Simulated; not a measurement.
**Two-dimensional Ti₂O (1H layer)**

A guessed layer is relaxed in its plane on PAW files, symmetry kept. The start:

```yaml
crystal:
  lattice:
    - [2.93800, 0.00000, 0.00000]
    - [-1.46900, 2.54438, 0.00000]
    - [0.00000, 0.00000, 22.00000]
  atoms:
    - { symbol: O, position: [0.00000, 0.00000, 0.50000] }
    - { symbol: Ti, position: [0.33333, 0.66667, 0.56575] }
    - { symbol: Ti, position: [0.33333, 0.66667, 0.43425] }
```

Level of theory: DFT with PBEsol, scalar-relativistic, in the program; a Γ-centred 12×12×1 k mesh, Fermi–Dirac smearing of 0.02 eV, no spin polarisation. LAPW: all electrons, basis error target 1 meV/atom; PAW: frozen-core files, cutoff 420 eV.

The relaxation takes a 12×12×1 mesh and no images along the normal. Single points take 16 Å of vacuum and a dipole correction. Whether the layer is stable against distortions or other structures wasn't tested.

The PAW files were made under PBE.

(1) What geometry does it relax to?

(2) What are its gap and its levels against the vacuum?

(3) How does its energy compare with the elements (O O2 gas, Ti hcp)?

(4) Both vectors of the plane are scaled by 0.97, heights and fractions held. What does LAPW give on a 15×15×1 mesh?

(5) A field of 0.2 V/Å is applied along the normal, atoms held. What follows?

(6) Both vectors of the plane are scaled by 0.95, heights and fractions held. What does LAPW give on a 15×15×1 mesh?

Results:

(1) a = 2.765 Å, 2.802 Å between the outer atoms, shortest distance 2.124 Å. LAPW, relaxing on from there, ends at a = 2.765 Å. The cell:
```
CELL_PARAMETERS angstrom
2.76476 0.00000 0.00000
-1.38238 2.39435 0.00000
0.00000 0.00000 18.80220
ATOMIC_POSITIONS crystal
O 0.00000 0.00000 0.50000
Ti 0.33333 0.66667 0.57452
Ti 0.33333 0.66667 0.42548
```

(2) LAPW: no gap, work function 4.76 eV. PAW: no gap, work function 4.76 eV.

(3) It lies at -0.938 eV/atom by LAPW and -0.939 eV/atom by PAW.

(4) The energy rises by 32.3 meV/atom, the mean stress in the plane is 8.6 N/m (positive in compression), and the sheet is: no gap, work function 4.86 eV. Read as harmonic, ΔE/(A·ε²) = C11 + C12 ≈ 260 N/m with the atoms clamped, a rough figure, since a strain of this size isn't harmonic. The energy difference spans two meshes, which adds about a meV/atom of noise.

(5) LAPW finds an induced dipole of 0.0513 e·Å a cell (PAW 0.0513), that is 7.01 Å for 4πα over the area, against 2.80 Å between the outer atoms; the gap is zero (PAW zero).

(6) The energy rises by 96.2 meV/atom, the mean stress in the plane is 16.0 N/m (positive in compression), and the sheet is: no gap, work function 4.91 eV. Read as harmonic, ΔE/(A·ε²) = C11 + C12 ≈ 280 N/m with the atoms clamped, a rough figure, since a strain of this size isn't harmonic. The energy difference spans two meshes, which adds about a meV/atom of noise.

Timing: 10 timed runs behind this (inputs of 3 atoms) took 6.9 to 52 s of wall time each (median 40 s), on 2 threads of Arm Neoverse V1. Launch command: `dft run input.yaml --threads 2 --pin off --max-ram 4096MiB --backend cpu --events-out ev --progress --plain --runs-dir out`. The hosts were shared, and the program was a development build.
